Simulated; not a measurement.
All numbers below come from an electronic-structure code, DFT PBE, scalar-relativistic, plane waves, PAW. All cells share a 420 eV cutoff and Γ-centred k meshes spaced about 0.3 Å⁻¹ or finer (0.25 for metals, 2π included). Collinear spin where magnetic atoms keep a moment.

All energies are static (0 K, no zero-point motion).

Two forms of CaTaO₆ were relaxed alike.

A. (ferromagnetic moments up to 0.3 μB)

```yaml
crystal:
  lattice:
    - [6.14074, -2.14170, 0.00000]
    - [6.14074, 2.14170, 0.00000]
    - [-2.40962, 0.00000, 5.24507]
  atoms:
    - { symbol: Ca, position: [0.34731, 0.34731, 0.46469] }
    - { symbol: Ta, position: [0.99352, 0.99352, 0.01878] }
    - { symbol: O, position: [0.72051, 0.41013, 0.83834] }
    - { symbol: O, position: [0.41013, 0.72051, 0.83834] }
    - { symbol: O, position: [0.88382, 0.88382, 0.66431] }
    - { symbol: O, position: [0.58965, 0.25298, 0.15448] }
    - { symbol: O, position: [0.15321, 0.15321, 0.23542] }
    - { symbol: O, position: [0.25298, 0.58965, 0.15448] }
```

B. (no moments)

```yaml
crystal:
  lattice:
    - [6.34670, 0.00000, 0.00000]
    - [-3.17335, 5.49641, 0.00000]
    - [0.00000, 0.00000, 3.90216]
  atoms:
    - { symbol: Ca, position: [0.00000, 0.00000, 0.00000] }
    - { symbol: Ta, position: [0.33333, 0.66667, 0.00000] }
    - { symbol: O, position: [0.16121, 0.79086, 0.70504] }
    - { symbol: O, position: [0.20914, 0.83879, 0.29496] }
    - { symbol: O, position: [0.62965, 0.83879, 0.70504] }
    - { symbol: O, position: [0.16121, 0.37035, 0.29496] }
    - { symbol: O, position: [0.62965, 0.79086, 0.29496] }
    - { symbol: O, position: [0.20914, 0.37035, 0.70504] }
```

Question: Which would you expect to be lower, and how large is the difference?

Answer: A is lower, by 81 meV/atom. A has space group Cm (No. 8), 17.2 Å³/atom and a gap of 1.00 eV on its mesh; B has space group P312 (No. 149), 17.0 Å³/atom and no gap. Counting O atoms around Ca and Ta (those within 1.25 times the shortest such distance or 1.15 times the sum of covalent radii; a plus sign parts nearer from farther groups), A has Ca 5+2, Ta 4+2 and B has Ca 6, Ta 6. A holds O–O pairs (shortest 1.33 Å, as in superoxide); in B the shortest O–O distance is 1.63 Å, near bonding range too. Their magnetic states differ too, which can make part of the margin. In A, Ca has 1 O at 2.19 Å, 4 O at 2.38–2.43 Å, 2 O at 2.73 Å and 2 Ta at 3.64 Å; Ta has 4 O at 1.83–2.00 Å, 2 O at 2.19 Å, 4 O at 3.19–3.24 Å and 2 Ca at 3.64 Å; around O on a site of symmetry 1 lie 1 O at 1.33 Å, 1 Ta at 2.19 Å, 2 O at 2.51–2.56 Å and 1 Ca at 2.73 Å; 3 more sites not described. In B, Ca has 6 O at 2.34 Å, 6 O at 3.43 Å and 3 Ta at 3.66 Å; Ta has 6 O at 2.00 Å, 6 O at 3.20 Å and 3 Ca at 3.66 Å; around O lie 1 O at 1.63 Å, 1 Ta at 2.00 Å, 1 O at 2.32 Å and 1 Ca at 2.34 Å. Both come from trial cells of a structure search, whose lowest cell (C2, 13.4 Å³/atom) lies 108 meV/atom below the lower of the two.

Spin–orbit coupling, which can matter for Ta, is left out. Kohn–Sham gaps at this level usually fall short of measured ones. In P312 an odd number of electrons in the primitive cell allows no gap without spin; a larger cell or a magnetic state could open one. Another magnetic order may lie lower. Trial moments fell under 0.15 μB along the way in P312; another start might hold them. Cells relaxed within their symmetry can be saddle points. Some candidate types were left out of the draw beforehand, so a known form may be missing.

Wall-clock times with 8 atoms in the input, where recorded: PBE single point (2 runs), 19 to 20 s each on one thread; PBE cell relaxation (3 runs), 2.3 to 26 min each on 1 to 4 threads. They ran on Intel Xeon at 2.7 GHz. Launch command of the longest: `dft run input.yaml --threads 1 --pin off --max-ram 2560MiB --backend cpu --events-out ev --progress --plain --runs-dir out`. Each time covers all that its run computed. The hosts were shared, and the program was a development build.
